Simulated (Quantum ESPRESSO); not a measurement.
Runs of Quantum ESPRESSO 7.5 on TiS. It takes space group P-6m2 (No. 187, hexagonal). Conventional cell: a = 3.609 Å, b = 3.609 Å, c = 3.522 Å, α = 90.00°, β = 90.00°, γ = 120.00°. Around Ti (site symmetry -6m2) lie 6 S at 2.73 Å. Around S (site symmetry -6m2) lie 6 Ti at 2.73 Å. The cell comes from a database or a generator and needn't be the stable form of this composition.

| spin | U | fixed moment (μB) | magnetic state asked for | moments locked | iterations with occupations held | gap on the mesh (eV) | moment (μB) | largest force (eV/Å) |
| --- | --- | --- | --- | --- | --- | --- | --- | --- |
| off | Ti d U = 6 eV | - | nm | none | 5 | (a) | - | 0.42 |
| collinear, ferromagnetic start | Ti d U = 0.001 eV | - | free | none | 8 | none | (b) | - |
| collinear, zero start | Ti d U = 6 eV | 0.0 | nm_spin | total | 8 | - | 0.00 | 0.07 |
| collinear, ferromagnetic start | Ti d U = 8 eV | - | free | none | 8 | 0.51 | 2.00 | - |
| collinear, ferromagnetic start | Ti d U = 6 eV | 2.0 | fm | total | 5 | - | 2.00 | 0.22 |

Alike in all rows: task single point; level PBEsol+U; potentials or basis GBRV 1.5 PBEsol; cell as given; k mesh 3 × 3 × 3; cutoff (eV) 612; smearing gaussian 0.05 eV; the mesh is coarse, so values aren't converged.

Problem. Fill in the values left out.

Solution. (a) 1.33; (b) 0.14.

Caveats: all runs use coarse meshes; the total moment is fixed, so each spin has its own Fermi level (some runs); an odd mesh through Γ misses points on the zone boundary, where band edges often lie (some runs).

A gap of «none» marks a metal or a gap under the smearing width.

Timing: 5 timed runs behind this (PBEsol+U single point; inputs of 2 atoms) took 26 s to 2.7 min of wall time each (median 74 s), on one thread of Arm Neoverse V1. Launch command: `OMP_NUM_THREADS=1 pw.x -in pw.in > pw.out`. The hosts were shared with other jobs, which can slow a run.
